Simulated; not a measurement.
All numbers below come from DFT PBE, scalar-relativistic, plane waves, PAW. Settings: cutoff 420 eV, Γ-centred meshes spaced at most about 0.3 Å⁻¹, and about 0.25 Å⁻¹ or finer for metals (2π included), Gaussian smearing. No spin polarisation.

These are static total energies at zero pressure.

Question: Which of these relaxed structures of Cd₃Te₂O is the lowest in energy?
A.

```xyz
6
Lattice="4.0062 0.0000 0.0000 -2.0031 3.4695 0.0000 0.0000 0.0000 9.9432" Properties=species:S:1:pos:R:3 pbc="T T T"
Cd    0.0000    0.0000    4.9716
Cd    0.0000    2.3130    1.1360
Cd    2.0031    1.1565    8.8072
Te    0.0000    2.3130    6.8639
Te    2.0031    1.1565    3.0793
O     0.0000    0.0000    0.0000
```

B.

```xyz
6
Lattice="5.5085 0.0000 0.0000 -2.7543 4.7705 0.0000 0.0000 0.0000 5.5797" Properties=species:S:1:pos:R:3 pbc="T T T"
Cd    0.0000    0.0000    2.7898
Cd    0.0000    3.1804    2.7898
Cd    0.0000    0.0000    0.0000
Te    0.0000    3.1804    0.0000
Te    2.7543    1.5902    0.0000
O     2.7543    1.5902    2.7898
```

Answer: A. The other, B, lies 0.55 eV/atom higher. Forms: A P-3m1; B P-6m2. Both come from invented guesses.

These runs have no spin–orbit coupling, which can matter for Te. Cells relaxed within their symmetry can be saddle points. Some candidate types were left out of the draw beforehand, so a known form may be missing.
